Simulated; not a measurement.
**SrTe (CsCl type): gap against strain (epitaxial in the xy plane)**

SrTe built on the CsCl prototype, relaxed with r2SCAN, then strained (epitaxial in the xy plane; changes of length per length, axes as in the cell below) with the atoms relaxed again within the symmetry that is left. The symmetry is Pm-3m (No. 221, cubic); conventional cell a = 4.079 Å, 33.93 Å³ an atom. Sr has 8 Te at 3.53 Å; Te has 8 Sr at 3.53 Å. No spin polarisation and no zero-point or thermal motion; the cell was built from a prototype and may be hypothetical.

```xyz
2
Lattice="4.0790 0.0000 0.0000 0.0000 4.0790 0.0000 0.0000 0.0000 4.0790" Properties=species:S:1:pos:R:3 pbc="T T T"
Sr    0.0000    0.0000    0.0000
Te    2.0395    2.0395    2.0395
```

Gaps are the least over each mesh (PBE 6×6×6, r2SCAN 6×6×6, HSE06 4×4×4 when unstrained) and the special points, which keep their unstrained names; stress is the change from the unstrained cell, compression positive.

| strain (%) | free normal strain (%) | gap, PBE (eV) | gap, r2SCAN (eV) | gap, HSE06 (eV) | edges, HSE06 | in-plane stress, r2SCAN (GPa) | energy rise, r2SCAN (meV/atom) |
| --- | --- | --- | --- | --- | --- | --- | --- |
| -0.98 | +0.07 | 0.394 | 0.827 | 1.004 | M | +1.13 | 2.3 |
| -0.59 | +0.04 | 0.426 | 0.860 | 1.036 | M | +0.67 | 0.8 |
| -0.58 | +0.03 | 0.427 | 0.861 | 1.037 | M | +0.66 | 0.8 |
| 0.0 | 0.00 | 0.472 | 0.908 | 1.082 | M | 0.00 | 0.0 |
| +1.61 | -0.09 | 0.369 | 0.798 | 0.972 | M | -1.66 | 5.9 |

Between zero and the nearest strains the slope of the HSE06 gap against strain is +0.078 eV per percent for negative and -0.068 for positive strain; it falls either way, as happens when edge states split or other valleys take over.

No spin-orbit coupling is included; it can move band edges with weight on the heavy atoms by tenths of an eV.

The meshes of the hybrids are coarse, so their gaps aren't converged to the digits shown.

Time and hardware: 18 timed runs behind this (inputs of 2 atoms) took 0.94 s to 1.9 min of wall time each (median 5.8 s), on 2 to 4 threads of Arm Neoverse V1 (where recorded). Of these: PBE band structure, 1.9 s on 2 threads; PBE relaxation, 4.2 s on 2 threads; PBE single point (4 runs), 0.94 to 5 s each on 4 threads; r2SCAN relaxation, 5.1 s on 2 threads; r2SCAN single point (5 runs), 2.1 to 8.5 s each on 2 to 4 threads; HSE06 single point (5 runs), 14 s to 1.9 min each on 2 to 4 threads. This isn't a like-for-like benchmark. Some hosts were shared, so the times are rough. The program was a development build.
